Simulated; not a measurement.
## Relaxing SiB3

The calculation used DFT PBE, scalar-relativistic, plane waves, PAW. Cutoff 420 eV, Γ-centred k mesh, Gaussian smearing, no spin polarisation in the final step.

The start puts SiB3 on the ReO3 structure type (Pm-3m, No. 221), with Si in place of Re, B in place of O, at a guessed volume.

```
Si B
1.0
     3.51275    0.00000    0.00000
     0.00000    3.51275    0.00000
     0.00000    0.00000    3.51275
Si B
1 3
Direct
  0.00000 0.00000 0.00000
  0.50000 0.00000 0.00000
  0.00000 0.50000 0.00000
  0.00000 0.00000 0.50000
```

Cell and atoms relax at zero pressure; the relaxation can't lower the symmetry of the start. After a coarse first stage the cell is made exact in the group found at 0.06 Å.

Energies over the elements count from the elements' standard structures at the same level, with no empirical corrections.

What does it relax into?

It keeps Pm-3m (No. 221). The result has the ReO3 structure. Conventional cell: a = 4.003 Å. Si has 6 B at 2.00 Å; around B lie 2 Si at 2.00 Å.

```xyz
4
Lattice="4.0029 0.0000 0.0000 0.0000 4.0029 0.0000 0.0000 0.0000 4.0029" Properties=species:S:1:pos:R:3 pbc="T T T"
Si    0.0000    0.0000    0.0000
B     2.0014    0.0000    0.0000
B     0.0000    2.0014    0.0000
B     0.0000    0.0000    2.0014
```

What are its volume, energy, density and gap?

The volume per atom is 16.03 Å³, the density is 1.57 g/cm³ and the energy over the elements is 2.13 eV/atom. The gap on the 12×12×12 mesh is 0 eV (a metal).

The final run used a 12×12×12 mesh on its 4-atom cell and 0.10 eV smearing. The k mesh leaves about 4 meV/atom of noise in metals. A structure relaxed within its symmetry needn't be a true minimum. The steps took roughly 22 core-seconds in all.

Cost: 3 runs of about 0.36 core-minutes in all, on Arm Neoverse V2 (shared hosts).